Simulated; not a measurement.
**Forms of Sb₅Se: one energy to predict**

The calculation used DFT PBE, scalar-relativistic, plane waves, PAW. Settings: cutoff 420 eV, Γ-centred meshes spaced at most about 0.3 Å⁻¹, and about 0.25 Å⁻¹ or finer for metals (2π included), Gaussian smearing. No spin polarisation.

All energies are static (0 K, no zero-point motion). Rows are sorted by volume; energies count from the lowest form computed. Coordination counts Sb atoms around Se (those within 1.25 times the shortest such distance or 1.15 times the sum of covalent radii; a plus sign parts nearer from farther groups; the shortest distance is added where it is long for a bond). The table shows 5 of 7 forms computed.

| row | form | source | atoms | coordination | V (Å³/atom) | gap on mesh (eV) | ΔE (meV/atom) |
| --- | --- | --- | --- | --- | --- | --- | --- |
| 1 | P4/mmm | invented | 6 | Se 8+2 from 3.2 Å | 26.2 | 0 | ? |
| 2 | P-62m | invented | 6 | Se 6 | 28.9 | 0 | 11 |
| 3 | P-6m2 | invented | 6 | Se 6 from 3.1 Å | 29.2 | 0 | 0 |
| 4 | P6/mmm | invented | 6 | Se 6+12 from 3.5 Å | 29.3 | 0 | 248 |
| 5 | P6/mmm | invented | 6 | Se 6 from 3.3 Å | 31.5 | 0 | 214 |

The cell of row 1:

```
CELL_PARAMETERS angstrom
3.74250 0.00000 0.00000
0.00000 3.74250 0.00000
0.00000 0.00000 11.24418
ATOMIC_POSITIONS crystal
Sb 0.50000 0.50000 0.32517
Sb 0.50000 0.50000 0.67483
Sb 0.00000 0.00000 0.15946
Sb 0.00000 0.00000 0.84054
Sb 0.00000 0.00000 0.50000
Se 0.50000 0.50000 0.00000
```

Q: Estimate the missing energy, and say where the row ranks.

A: 86 meV/atom, which puts it above row 2 and below row 5. Counting Sb atoms around Se, row 1 has Se 8+2 from 3.2 Å and the lowest form (row 3) has Se 6 from 3.1 Å. The lowest form (row 3) holds Sb–Sb nets (shortest 3.05 Å); in row 1 the shortest Sb–Sb distance is 3.24 Å, near bonding range too.

An observed structure of this formula, if there is one, may be missing.

Spin–orbit coupling, which can matter for Sb, is left out. Cells relaxed within their symmetry can be saddle points. Some types were kept out of the candidates beforehand, so the set may lack a known form.

Energy follows the Sb–Se contact more closely than density. The forms whose shortest contacts are 3.2, 3.3 and 3.5 Å lie progressively higher, probably because polar Sb–Se p overlap is lost as selenium sits in an oversized site. Row 2 breaks the order: its contact is not flagged as long, yet it lies 11 meV/atom above row 3, so the Sb framework must matter too.

Row 1 is the densest form but not the lowest. Its coordinates describe a nearly undistorted body-centred cubic packing with Se ordered in layers, an arrangement elemental antimony adopts only under strong compression. At ambient pressure antimony prefers a few short, directional p bonds over many equal long ones, which suggests why close packing does not pay here. The small volume should favour row 1 over row 3 under pressure.

The ranking does not establish Sb₅Se as a compound, since separation into antimony and Sb₂Se₃, the expected outcome at this composition, was not tested.
